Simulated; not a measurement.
**LiLaO2: a short molecular-dynamics run**

What does LiLaO2 do over 60 steps of 1.5 fs under a Langevin thermostat at 300 K? The cell is a randomly packed cell of 8 atoms, taken as it stands, without a relaxation.

Method: DFT PBE, plane waves, PAW, scalar-relativistic, no spin polarisation.

### 1 The structure to begin with

The cell holds 8 atoms (La2Li2O4): a = 5.054 Å, b = 4.710 Å, c = 5.334 Å, α = 85.58°, β = 93.91°, γ = 84.54°.

As a file:

```xyz
8
Lattice="4.9967 0.7580 0.0530 -0.2618 4.6938 0.2860 -0.4340 0.0640 5.3157" Properties=species:S:1:pos:R:3 pbc="T T T"
Li    1.8533    2.8722    3.6130
Li    3.0163    2.6726    1.3984
La    0.3238    3.7029    1.2623
La    4.6230    1.7406    3.6188
O     3.3848    4.1414    3.0038
O     1.7431    1.0684    2.0956
O     2.5077    1.5181    5.0531
O     3.3056    3.5008    4.9209
```

### 2 Molecular dynamics

input.yaml reads:

```yaml
crystal:
  lattice:
    - [4.996724, 0.757993, 0.053036]
    - [-0.261822, 4.693816, 0.286001]
    - [-0.433977, 0.064042, 5.315703]
  atoms:
    - { symbol: Li, position: [0.454813, 0.529636, 0.646657] }
    - { symbol: Li, position: [0.647964, 0.461581, 0.231779] }
    - { symbol: La, position: [0.12191, 0.766531, 0.195005] }
    - { symbol: La, position: [0.993096, 0.201458, 0.660027] }
    - { symbol: O, position: [0.761714, 0.75224, 0.51701] }
    - { symbol: O, position: [0.390365, 0.159364, 0.38176] }
    - { symbol: O, position: [0.59417, 0.214735, 0.933119] }
    - { symbol: O, position: [0.770366, 0.609341, 0.885267] }
kpoints:
  mp_grid: { grid: [3, 3, 3] }
magnetization:
  spin_polarized: false
scf:
  occupations: { method: cold, width: 0.15 }
hamiltonian:
  pseudopotentials: { kind: paw }
  xc: pbe
basis:
  ecutwfc: 420
md:
  timestep: 1.5
  n_steps: 60
  ensemble: nvt_langevin
  temperature: 300.0
  initial_velocities: maxwell_boltzmann
  seed: 188421
```

Run with:

```bash
$ dft run input.yaml --threads 2 --pin off --max-ram 2560MiB --backend cpu --events-out ev --progress --plain --runs-dir out
```

The log of the run (excerpt; [...] marks lines left out):

```text
Warning: md: disabling space-group detection — thermal motion breaks the input geometry's symmetry, so no spatial operation reduces the k-mesh or symmetrises the density; time reversal is kept, so that k and −k are solved as one point where they differ and the mesh holds both, and exact [...]
Warning: RAYON_NUM_THREADS=2 ignored (pool sized by the plan → 2); use --threads N
[...]
Pseudopotentials: kind: paw
Pseudopotential: Li, paw, valence charge 3, recommended cutoff 420 eV (normal), Li.paw
Pseudopotential: La, paw, valence charge 11, recommended cutoff 420 eV (normal), La.paw
Pseudopotential: O, paw, valence charge 6, recommended cutoff 420 eV (normal), O.paw
Functional definition: PBE
[...]
Crystal: 8 atoms, lattice volume = 125.649 Å³
Basis set: ecut = 420 eV, 2439 PW (Γ), exchange–correlation on 72×64×72 points (8 copies of the dense FFT grid, shifted against one another)
Bands: 34, of which v1, the nominal top of the filled ones, is band 26 counted from 1 (25 counted from 0)
Symmetry: 1 space group operations
k-points: 14 of 27 (time reversal used)
[...]
SCF iter   1: F=—  HF=-15179.464875 eV  |F-HF|=—  |Δ(HF+E_count)|=         —  Δρ=7.52e-3  dr2=7.09e-2  ethr=1.77e-3  ⟨swp⟩=5.5  Hψ=2048  notcnv=0
[...]
md step     0: t =     0.00 fs  T =   262.5 K  F+E_penalty+E_count = -15179.45768316 eV  E_kin = 0.271446 eV  (10 SCF iters)
[...]
md step     4: t =     6.00 fs  T =   966.7 K  F+E_penalty+E_count = -15180.20896769 eV  E_kin = 0.999650 eV  (10 SCF iters)
md step     5: t =     7.50 fs  T =  1313.9 K  F+E_penalty+E_count = -15180.62415265 eV  E_kin = 1.358725 eV  (7 SCF iters)
```

### 3 More of the same log

The log, continued (excerpt; [...] marks lines left out):

```text
md step     6: t =     9.00 fs  T =  1719.7 K  F+E_penalty+E_count = -15181.11326860 eV  E_kin = 1.778336 eV  (6 SCF iters)
[...]
md step    19: t =    28.50 fs  T =  3113.4 K  F+E_penalty+E_count = -15184.00891661 eV  E_kin = 3.219503 eV  (6 SCF iters)
[...]
md step    32: t =    48.00 fs  T =  4238.6 K  F+E_penalty+E_count = -15186.23377084 eV  E_kin = 4.383042 eV  (6 SCF iters)
[...]
md step    45: t =    67.50 fs  T =  2761.2 K  F+E_penalty+E_count = -15185.59330474 eV  E_kin = 2.855256 eV  (6 SCF iters)
[...]
md step    58: t =    87.00 fs  T =  3029.9 K  F+E_penalty+E_count = -15187.14094326 eV  E_kin = 3.133172 eV  (7 SCF iters)
md step    59: t =    88.50 fs  T =  2881.2 K  F+E_penalty+E_count = -15187.09048967 eV  E_kin = 2.979429 eV  (7 SCF iters)
[...]
md step    60: t =    90.00 fs  T =  2833.0 K  F+E_penalty+E_count = -15187.04367584 eV  E_kin = 2.929497 eV  (10 SCF iters)
[...]
E sigma→0 (E₀):  -15187.043676 eV
Fermi energy:    8.209435 eV
Step filling:    the computed levels leave a gap of 2.2183 eV = 14.8 smearing widths at the electron count; against every level under it full and every level over it empty, smearing changes F+E_penalty+E_count by -1.11e-26 meV and its σ→0 estimate by -5.75e-24 meV
[...]
--- Forces (eV/Å), atoms counted from 1 ---
  atom   1  Li    -0.50942947     0.00154820     1.80010554
  atom   2  Li     0.08831682    -0.14236704    -0.10895241
  atom   3  La    -0.76661528    -1.86580861    -0.14251674
  atom   4  La     0.48630855     1.79855579     0.43557828
  atom   5  O      2.17163001    -0.81267236     0.40956208
  atom   6  O     -1.42480657     1.60239773     2.52158234
  atom   7  O      0.45701657    -0.32891390    -1.68647878
  atom   8  O     -0.50240132    -0.25274878    -3.22887600
[...]
--- Band table (eV; the first three rows and the last of 14) ---
[...]
--- MD trajectory: 60 steps, t = 0.0 → 90.0 fs ---
  final state: T = 2833.0 K   F+E_penalty+E_count = -15187.04367584 eV   E_kin = 2.929497 eV
```

Wall time 3.3 min (2 threads of Arm Neoverse V1, shared host); peak memory 0.41 GiB.

### 4 Frames and traces

The trajectory, every 4 steps (energies from step 0); msd is the mean square displacement from the start, the centre of mass held:

| time (fs) | T (K) | potential energy change (meV/atom) | msd Li (Å²) | msd O (Å²) | msd La (Å²) |
| --- | --- | --- | --- | --- | --- |
| 0.0 | 262 | 0.0 | 0.000 | 0.000 | 0.000 |
| 6.0 | 967 | -93.9 | 0.007 | 0.003 | 0.000 |
| 12.0 | 2798 | -352.5 | 0.054 | 0.028 | 0.000 |
| 18.0 | 4601 | -642.0 | 0.182 | 0.119 | 0.001 |
| 24.0 | 4465 | -690.7 | 0.384 | 0.302 | 0.001 |
| 30.0 | 2855 | -548.6 | 0.598 | 0.506 | 0.002 |
| 36.0 | 3515 | -663.9 | 0.785 | 0.628 | 0.004 |
| 42.0 | 3992 | -771.6 | 0.894 | 0.701 | 0.008 |
| 48.0 | 4239 | -847.0 | 0.900 | 0.789 | 0.015 |
| 54.0 | 3857 | -805.0 | 0.991 | 0.903 | 0.025 |
| 60.0 | 2946 | -739.5 | 1.245 | 1.013 | 0.036 |
| 66.0 | 2770 | -762.0 | 1.625 | 1.093 | 0.048 |
| 72.0 | 2433 | -778.3 | 2.001 | 1.136 | 0.060 |
| 78.0 | 2848 | -890.9 | 2.164 | 1.151 | 0.073 |
| 84.0 | 3173 | -965.4 | 2.234 | 1.160 | 0.087 |
| 90.0 | 2833 | -948.2 | 2.335 | 1.195 | 0.102 |

time (fs), T (K) and a bar:
```
      0.0        262 
      4.5        723 ###
      7.5       1314 #######
     12.0       2798 #################
     15.0       3723 #######################
     19.5       4867 ##############################
     24.0       4465 ###########################
     27.0       3536 #####################
     31.5       2851 #################
     34.5       3246 ###################
     39.0       3783 #######################
     43.5       4109 #########################
     46.5       4229 ##########################
     51.0       4320 ##########################
     55.5       3398 ####################
     58.5       3025 ##################
     63.0       2812 #################
     66.0       2770 ################
     70.5       2418 ##############
     75.0       2702 ################
     78.0       2848 #################
     82.5       3170 ###################
     85.5       3074 ##################
     90.0       2833 #################
```

### 5 Snapshots as a file

Extended XYZ, with forces in eV/Å:

```xyz
8
Lattice="4.997 0.758 0.053 -0.262 4.694 0.286 -0.434 0.064 5.316" Properties=species:S:1:pos:R:3:forces:R:3 pbc="T T T" time_fs=12.0 T=2798 dE=-2.8199
Li    1.918    2.884    3.800    1.550    0.254    0.692
Li    2.981    2.554    1.169   -0.027   -0.546   -0.476
La    0.317    3.681    1.265   -1.329   -0.548   -0.421
La    4.621    1.747    3.630   -2.097    0.079    1.479
O     3.542    4.129    2.854    2.379   -0.243   -3.168
O     1.551    1.164    2.118   -2.672    1.271    0.636
O     2.430    1.518    5.066   -1.032   -1.178   -1.395
O     3.374    3.546    4.998    3.228    0.911    2.653
8
Lattice="4.997 0.758 0.053 -0.262 4.694 0.286 -0.434 0.064 5.316" Properties=species:S:1:pos:R:3:forces:R:3 pbc="T T T" time_fs=22.5 T=4745 dE=-5.6976
Li    2.173    2.923    4.092    0.340    1.015   -0.370
Li    2.961    2.376    0.916    0.294    0.318    1.158
La    0.302    3.658    1.263    3.708    0.644   -0.714
La    4.604    1.752    3.644   -0.539    0.200    1.136
O     3.805    4.102    2.560   -1.660   -1.000    2.456
O     1.242    1.311    2.177   -1.278    1.021    0.108
O     2.296    1.412    4.966   -0.955   -1.096   -1.816
O     3.642    3.650    5.235    0.091   -1.103   -1.958
8
Lattice="4.997 0.758 0.053 -0.262 4.694 0.286 -0.434 0.064 5.316" Properties=species:S:1:pos:R:3:forces:R:3 pbc="T T T" time_fs=33.0 T=3066 dE=-4.6299
Li    2.479    3.095    4.305   -1.025    0.981   -1.135
Li    2.953    2.279    0.847    0.118   -0.574    0.917
La    0.323    3.641    1.256    9.471    4.134    1.607
La    4.582    1.749    3.667    0.092   -0.299    1.417
O     3.896    4.034    2.438   -5.665   -1.272    5.295
O     0.917    1.510    2.236    1.083   -0.090   -1.685
O     2.105    1.248    4.759   -0.216    1.110   -0.103
O     3.858    3.691    5.308   -3.858   -3.990   -6.313
8
Lattice="4.997 0.758 0.053 -0.262 4.694 0.286 -0.434 0.064 5.316" Properties=species:S:1:pos:R:3:forces:R:3 pbc="T T T" time_fs=45.0 T=4192 dE=-6.4901
Li    2.548    3.457    4.277   -2.991    0.876   -2.443
Li    2.941    2.108    0.961    0.095   -0.382   -0.237
La    0.413    3.653    1.250   -0.568    0.129    0.942
La    4.561    1.741    3.701   -0.748   -0.247    1.551
O     3.636    3.872    2.625   -0.996    0.676   -0.956
O     0.679    1.716    2.139    2.671   -1.010   -2.744
O     1.869    1.158    4.524   -0.108    0.256    1.264
O     3.878    3.513    5.039    2.646   -0.298    2.623
8
Lattice="4.997 0.758 0.053 -0.262 4.694 0.286 -0.434 0.064 5.316" Properties=species:S:1:pos:R:3:forces:R:3 pbc="T T T" time_fs=57.0 T=3139 dE=-6.0758
Li    2.233    3.950    3.941   -0.398    0.381    1.867
Li    2.956    1.879    1.042   -0.410    0.191   -0.444
La    0.498    3.670    1.254   -1.068    1.079   -0.301
La    4.536    1.734    3.745   -0.531   -0.306   -1.342
O     3.299    3.774    2.752    0.741    0.647   -4.498
O     0.637    1.821    1.830    1.495   -3.041    0.443
O     1.663    1.077    4.408    0.763   -1.132    1.105
O     4.007    3.302    4.893   -0.591    2.181    3.171
8
Lattice="4.997 0.758 0.053 -0.262 4.694 0.286 -0.434 0.064 5.316" Properties=species:S:1:pos:R:3:forces:R:3 pbc="T T T" time_fs=67.5 T=2761 dE=-6.1356
Li    1.948    4.386    3.864    1.803   -1.503   -0.351
Li    2.891    1.700    1.053   -0.682    0.322   -0.269
La    0.558    3.688    1.265   -0.257    0.420    0.080
La    4.514    1.731    3.777   -1.275    0.626   -2.083
O     3.054    3.749    2.593   -0.277    0.562   -1.915
O     0.681    1.736    1.593    1.039   -3.050    2.055
O     1.563    0.958    4.399    0.571    0.091    1.716
O     4.076    3.273    4.966   -0.922    2.531    0.766
8
Lattice="4.997 0.758 0.053 -0.262 4.694 0.286 -0.434 0.064 5.316" Properties=species:S:1:pos:R:3:forces:R:3 pbc="T T T" time_fs=78.0 T=2848 dE=-7.1276
Li    1.947    4.580    3.737    1.840   -1.826   -1.157
Li    2.740    1.596    1.032   -0.610    0.046   -0.266
La    0.619    3.712    1.273    0.525   -0.489    0.478
La    4.487    1.733    3.797   -0.697    2.051   -0.603
O     2.856    3.766    2.330   -0.177    0.315   -0.259
O     0.742    1.476    1.535    0.043   -1.730    2.439
O     1.520    0.863    4.512   -0.233    0.488    1.412
O     4.084    3.408    5.115   -0.692    1.144   -2.043
8
Lattice="4.997 0.758 0.053 -0.262 4.694 0.286 -0.434 0.064 5.316" Properties=species:S:1:pos:R:3:forces:R:3 pbc="T T T" time_fs=90.0 T=2833 dE=-7.5860
Li    2.231    4.521    3.524   -0.509    0.002    1.800
Li    2.479    1.526    0.972    0.088   -0.142   -0.109
La    0.688    3.729    1.284   -0.767   -1.866   -0.143
La    4.454    1.748    3.807    0.486    1.799    0.436
O     2.674    3.802    2.072    2.172   -0.813    0.410
O     0.796    1.076    1.693   -1.425    1.602    2.522
O     1.444    0.817    4.707    0.457   -0.329   -1.686
O     4.027    3.629    5.107   -0.502   -0.253   -3.229
```

### 6 Results

| quantity | value |
| --- | --- |
| length | 60 steps of 1.5 fs |
| temperature, first and last step | 262 and 2833 K |
| temperature, second half | mean 3165 K, from 2418 to 4320 K |
| potential energy, second half | -836 meV/atom from the start |
| mean square displacement, second half | Li 1.6, O 1.0, La 0.053 Å² |

In words: Against a set 300 K the second half averages 3165 K with a spread of 582 K (in equilibrium 8 atoms would scatter by about 87 K, over a far longer run); the potential energy of that half lies 836 meV/atom under the start, so the atoms have moved to lower-lying arrangements, and the energy set free heats the cell. Over the second half Li atoms stand 1.3 Å (root mean square) from where they began, and the farthest move is 1.7 Å. 90 fs on 8 atoms is far too short and small for converged averages.
